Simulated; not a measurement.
**Relaxing Ag₂O in the fluorite type**

First guess:

```
CELL_PARAMETERS angstrom
0.00000 2.89521 2.89521
2.89521 0.00000 2.89521
2.89521 2.89521 0.00000
ATOMIC_POSITIONS crystal
O 0.00000 0.00000 0.00000
Ag 0.25000 0.25000 0.25000
Ag 0.75000 0.75000 0.75000
```

These are results of an electronic-structure code, DFT, PBE, PAW with the program's default frozen-core files, scalar-relativistic, not measurements.

Cell and atoms relax within the symmetry of the start on a 10×10×10 k mesh with 0.05 eV Fermi–Dirac smearing.

The start is built from a prototype, known or not as a phase of this compound; the cutoff is 420 eV.

(1) What is the pressure of the first guess?

(2) What does it relax to?

(3) How much energy does the relaxation release?

Answers

(1) -0.24 GPa.

(2) a = 5.785 Å, b = 5.785 Å, c = 5.785 Å, α = 90.00°, β = 90.00°, γ = 90.00° (conventional cell), 16.13 Å³ per atom:
```xyz
3
Lattice="0.0000 2.8925 2.8925 2.8925 0.0000 2.8925 2.8925 2.8925 0.0000" Properties=species:S:1:pos:R:3 pbc="T T T"
O     0.0000    0.0000    0.0000
Ag    1.4462    1.4462    1.4462
Ag    4.3387    4.3387    4.3387
```

(3) 0 meV/atom.

Timing: the run behind this (3 atoms in its input) took 7.4 s of wall time on one thread of Arm Neoverse V2. Command: `dft run input.yaml --threads 1 --pin off --max-ram 3072MiB --backend cpu --events-out ev --progress --plain --runs-dir out`. The host was shared, so the time is rough. The program was a development build.
